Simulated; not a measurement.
Relaxed sheet of MgO (a trial structure of the honeycomb type):

```yaml
crystal:
  lattice:
    - [3.29422, 0.00000, 0.00000]
    - [-1.64711, 2.85288, 0.00000]
    - [0.00000, 0.00000, 28.00000]
  periodic: [true, true, false]
  atoms:
    - { symbol: Mg, position: [0.33333, 0.66667, 0.50000] }
    - { symbol: O, position: [0.66667, 0.33333, 0.50000] }
```

All numbers below come from DFT PBE+D3(BJ), scalar-relativistic, plane waves, PAW. Cutoff 420 eV; k points 9×9×1 on the computed 2-atom cell (Γ-centred); Gaussian smearing, width 0.02 eV; no spin polarisation. The sheet is isolated along c (Coulomb cut-off).

Atoms relax at each strain; stress is positive in compression. Unstrained: gap 3.39 eV, thickness 0.000 Å.

Question: Which strain in the plane gives ΔE (meV/cell) = 135.5, σxx (N/m) = 6.39, σyy (N/m) = 6.39?

Answer: Biaxial strain of -4 %. Stress that grows in proportion gives ΔE = ½σεA, with A = 9.40 Å² unstrained and both stresses added, so ε is about -3.6 %; positive stress means squeezing. The gap is then 3.69 eV.

An odd mesh misses points on the zone edge, so a gap read on it can be too wide.

Wall-clock times with 2 atoms in the input, where recorded: PBE+D3(BJ) relaxation (5 runs), 5.6 to 6.6 s each on one thread (processor not recorded); PBE+D3(BJ) cell relaxation, 45 s on one thread of Intel Xeon at 2.5 GHz (Skylake/Cascade Lake). Each time covers all that its run computed. Some hosts were shared, so the times are rough. The program was a development build.
